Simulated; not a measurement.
All numbers below come from DFT PBE, scalar-relativistic, plane waves, PAW. Settings: cutoff 420 eV, Γ-centred meshes spaced at most about 0.3 Å⁻¹ (2π included), Gaussian smearing. No spin polarisation.

These are static total energies at zero pressure.

Two relaxed structures of Mg₃Cd₂Te₅:

A.

```xyz
10
Lattice="-2.3202 2.3202 16.3320 2.3202 -2.3202 16.3320 2.3202 2.3202 -16.3320" Properties=species:S:1:pos:R:3 pbc="T T T"
Mg    0.0000    0.0000   22.8875
Mg    0.0000    0.0000    9.7766
Mg    0.0000    0.0000   16.3320
Cd    0.0000    0.0000   29.3858
Cd    0.0000    0.0000    3.2782
Te    2.3202    0.0000   11.3766
Te    0.0000    2.3202   14.7317
Te    0.0000    2.3202    1.6003
Te    2.3202    0.0000    4.9554
Te    0.0000    2.3202    8.1660
```

B.

```xyz
10
Lattice="-2.3194 2.3194 16.3471 2.3194 -2.3194 16.3471 2.3194 2.3194 -16.3471" Properties=species:S:1:pos:R:3 pbc="T T T"
Mg    0.0000    0.0000    3.2220
Mg    0.0000    0.0000   16.3471
Mg    0.0000    0.0000   29.4723
Cd    0.0000    0.0000   22.8493
Cd    0.0000    0.0000    9.8450
Te    2.3194    0.0000    1.6111
Te    2.3194    0.0000   14.7360
Te    0.0000    2.3194   11.5236
Te    2.3194    0.0000    8.1736
Te    0.0000    2.3194    4.8236
```

Problem. Which placement of the atoms is lower in energy, and by how much?

Solution. They are level within the accuracy (under 1 meV/atom apart). The two share one framework of sites and differ in which element sits where. A has Mg and Cd ordered on zinc blende sites, space group I-4m2 (No. 119), 35.2 Å³/atom and a gap of 1.53 eV on its mesh; B has Mg and Cd ordered on zinc blende sites, space group I-4m2 (No. 119), 35.2 Å³/atom and a gap of 1.45 eV. Counting Te atoms around Cd and Mg (those within 1.25 times the shortest such distance or 1.15 times the sum of covalent radii, 1.27 where that leaves under three), A and B both have Mg 4, Cd 4. Both come from invented guesses. Shaken at random and relaxed again, A came back. Shaken at random and relaxed again, B came back.

These runs have no spin–orbit coupling, which can matter for Te. Kohn–Sham gaps at this level usually fall short of measured ones. The missing spin–orbit coupling can work the other way here.
